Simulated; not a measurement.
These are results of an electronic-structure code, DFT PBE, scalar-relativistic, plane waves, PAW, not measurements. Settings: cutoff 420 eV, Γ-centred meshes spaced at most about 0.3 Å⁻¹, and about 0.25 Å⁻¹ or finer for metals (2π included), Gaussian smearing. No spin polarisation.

These are static total energies at zero pressure.

Task: Order these relaxed structures of Al3Cu2 by energy, lowest first, with the energy over the lowest of them.
A.

```
Al Cu
1.0
     3.25633    0.00000    0.00000
     0.00000    3.25633    0.00000
     0.00000    0.00000    7.71119
Al Cu
3 2
Direct
  0.00000 0.00000 0.31875
  0.00000 0.00000 0.68126
  0.50000 0.50000 0.00000
  0.00000 0.00000 0.00000
  0.50000 0.50000 0.50000
```

B.

```
Al Cu
1.0
     2.81392    0.00000    0.00000
    -1.40696    2.43693    0.00000
     0.00000    0.00000   20.96644
Al Cu
6 4
Direct
  0.00000 0.00000 0.90337
  0.00000 0.00000 0.09663
  0.00000 0.00000 0.29088
  0.00000 0.00000 0.70912
  0.33333 0.66667 0.40243
  0.33333 0.66667 0.59757
  0.00000 0.00000 0.50000
  0.33333 0.66667 0.00000
  0.33333 0.66667 0.19279
  0.33333 0.66667 0.80722
```

C.

```
Al Cu
1.0
    -2.03060    2.47865    3.66460
     2.03060   -2.47865    3.66460
     2.03060    2.47865   -3.66460
Al Cu
3 2
Direct
  0.69149 0.19149 0.50000
  0.30851 0.80851 0.50000
  0.00000 0.00000 0.00000
  0.26092 0.50000 0.76092
  0.73908 0.50000 0.23908
```

Result: C (0 meV/atom), B (35 meV/atom), A (225 meV/atom). Forms: C Immm; B P-6m2; A P4/mmm. Counting all near atoms (those within 1.25 times the shortest distance at each site; a plus sign parts nearer from farther groups; a slash parts the counts of unlike sites): C has Al 4+4/11, Cu 10; B has Al 12, Cu 12; A has Al 4/6, Cu 6/8+4. All come from invented guesses. The lowest form computed isn't among them: it has space group P-3m1 (No. 164), 15.0 Å³/atom, is reached from a Materials Project cell and lies 65 meV/atom below the best shown.

Cells relaxed within their symmetry can be saddle points. Some types were kept out of the candidates beforehand, so the set may lack a known form.
